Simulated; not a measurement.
The elements of this relaxed trial crystal are hidden behind letters.

```
lattice vectors (Å)
   6.2516    0.0000    0.0000
  -3.1258    5.4141    0.0000
   0.0000    0.0000    6.0183
fractional positions
X 0.8264 0.1736 0.7500
X 0.1736 0.3473 0.2500
X 0.8264 0.6527 0.7500
X 0.1736 0.8264 0.2500
X 0.6527 0.8264 0.2500
X 0.3473 0.1736 0.7500
Z 0.3333 0.6667 0.7500
Z 0.6667 0.3333 0.2500
Q 0.0000 0.0000 0.5000
Q 0.0000 0.0000 0.0000
```

Level of theory: DFT PBE, scalar-relativistic, plane waves, PAW. Cutoff 420 eV, Γ-centred 6×6×6 mesh (10-atom cell), Gaussian smearing of 0.10 eV, no spin polarisation.

* Space group: P6_3/mmc (No. 194)
* Conventional cell: a = 6.252 Å, c = 6.018 Å
* Volume per atom: 20.37 Å³
* Density: 7.69 g/cm³
* Formation energy: −0.25 eV/atom
* Gap on the 6×6×6 mesh of the 10-atom cell: 0 eV (a metal)

Energies are uncorrected and count from the elements' standard states at the same level.

**Question.** X is a d-block element of period 5, Z is a p-block element of period 5 and Q is a p-block element of period 2. Which elements are they?

**Answer.** X = Cd, Z = Sn, Q = O, so the formula is Cd3SnO. Density times volume gives a mean mass of 7.69 × 20.37/1.6605 = 94.3 u per atom, and this set has 94.4 u. Around Cd lie 2 O at 2.41 Å, 2 Cd at 2.99 Å, 2 Sn at 3.13 Å, 2 Cd at 3.26 Å and 2 Sn at 3.47 Å; Sn is surrounded by 6 Cd at 3.13 Å and 6 Cd at 3.47 Å; O has 6 Cd at 2.41 Å and 2 O at 3.01 Å. Other sets within the hints have nearly the same mass, so mass alone doesn't settle it; this one was computed.

A structure relaxed within its symmetry needn't be a true minimum. Another cell of the same search, in P4mm, lies 62 meV/atom lower, so this cell isn't the stable form at this level.

Time and hardware: 3 of the runs behind this (PBE cell relaxation; inputs of 5 to 10 atoms) took 34 s to 2.7 min of wall time each, on one thread of Intel Xeon Platinum 8259CL (Skylake/Cascade Lake). Launch command: `dft run input.yaml --threads 1 --pin off --max-ram 2560MiB --backend cpu --events-out ev --progress --plain --runs-dir out`. The hosts were shared, so the times are rough. The program was a development build.
